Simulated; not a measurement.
Method: DFT PBE, scalar-relativistic, plane waves, PAW. Cutoff 420 eV, Γ-centred meshes of about 0.25 Å⁻¹ or finer for metals and 0.3 Å⁻¹ for insulators (2π included), Gaussian smearing. No spin polarisation.

Temperature and zero-point effects are left out.

Two relaxed structures of HfBiO₆:

A.

```xyz
8
Lattice="3.3595 0.0000 0.0000 -1.6798 2.9094 0.0000 0.0000 0.0000 15.6905" Properties=species:S:1:pos:R:3 pbc="T T T"
Hf    0.0000    0.0000    0.1888
Bi    0.0000    0.0000    5.8080
O     0.0000    1.9396    6.9400
O     1.6798    0.9698    4.6765
O     0.0000    0.0000   10.2376
O     0.0000    0.0000   11.4541
O     0.0000    1.9396    1.1090
O     1.6798    0.9698   14.9577
```

B.

```xyz
8
Lattice="4.2205 0.0000 0.0000 0.0000 3.3398 0.0000 -0.7811 0.0000 8.5780" Properties=species:S:1:pos:R:3 pbc="T T T"
Hf    2.7788    1.6699    2.9044
Bi    0.6671    0.0000    5.3413
O     1.3266    1.6699    7.2538
O     2.0284    0.0000    1.7447
O    -0.0179    1.6699    7.2404
O     3.5268    0.0000    1.7433
O     0.6685    1.6699    3.7496
O     2.7793    0.0000    4.3346
```

Question: Which would you expect to be lower, and how large is the difference?

Answer: B is lower, by 13 meV/atom. A has space group P3m1 (No. 156), 19.2 Å³/atom and no gap on its mesh; B has space group Pm (No. 6), 15.1 Å³/atom and no gap. Counting O atoms around Bi and Hf (those within 1.25 times the shortest such distance or 1.15 times the sum of covalent radii, 1.27 where that leaves under three; a plus sign parts nearer from farther groups), A has Hf 6, Bi 6 and B has Hf 8, Bi 4+4. A and B both hold O–O pairs. Both come from trial cells of a structure search, whose lowest cell (Amm2, 11.0 Å³/atom) lies 26 meV/atom below the lower of the two.

For metals, differences of a few meV/atom aren't resolved. No dispersion correction is applied, so the spacing and binding between layers, chains or molecules are poorly described (P3m1, Pm), and this can change margins and order among such cells. Spin–orbit coupling, which can matter for Bi and Hf, is left out. In P3m1, Pm an odd number of electrons in the primitive cell allows no gap without spin; a larger cell or a magnetic state could open one. A magnetic state wasn't ruled out in cells without spin, among them P3m1. With atoms moved at random, A and B came back. Some structure types and database cells were kept out of the candidates from the start, so a known form may be missing.

Run times: 3 of the runs behind this (PBE cell relaxation; inputs of 8 atoms) took 32 s to 7.4 min of wall time each, on one thread of Intel Xeon 6975P-C (Granite Rapids). Launch command: `dft run input.yaml --threads 1 --pin off --max-ram 2560MiB --backend cpu --events-out ev --progress --plain --runs-dir out`. The hosts were shared, and the program was a development build.
